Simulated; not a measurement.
## Equation of state of scandium, simple cubic

Level of theory: DFT, LDA (PW92), plane waves (420 eV) with PAW, scalar-relativistic. (PAW data from PBE, frozen cores regenerated.)

The cell is scaled uniformly from the relaxed one, with fractional coordinates and shape fixed. Energies are extrapolated to zero smearing, pressures are those at the given smearing. Magnetic state: spin not included.

| V (Å³/atom) | E − E₀ (meV/atom) | P (GPa) |
| --- | --- | --- |
| 20.467 | 42.5 | 5.99 |
| 21.397 | 16.6 | 3.64 |
| 22.327 | 3.1 | 1.64 |
| 23.258 | 0.2 | -0.08 |
| 24.188 | 6.4 | -1.54 |
| 25.118 | 20.2 | -2.79 |
| 26.049 | 40.6 | -3.86 |

Q: Fit a third-order Birch-Murnaghan equation.

A: V₀ = 23.07 Å³/atom, B₀ = 40 GPa, B₀′ = 3.0.

Run times: 7 timed runs behind this took 0.53 to 0.76 s of wall time each (median 0.56 s), on 2 threads (processor not recorded). The program was a development build.
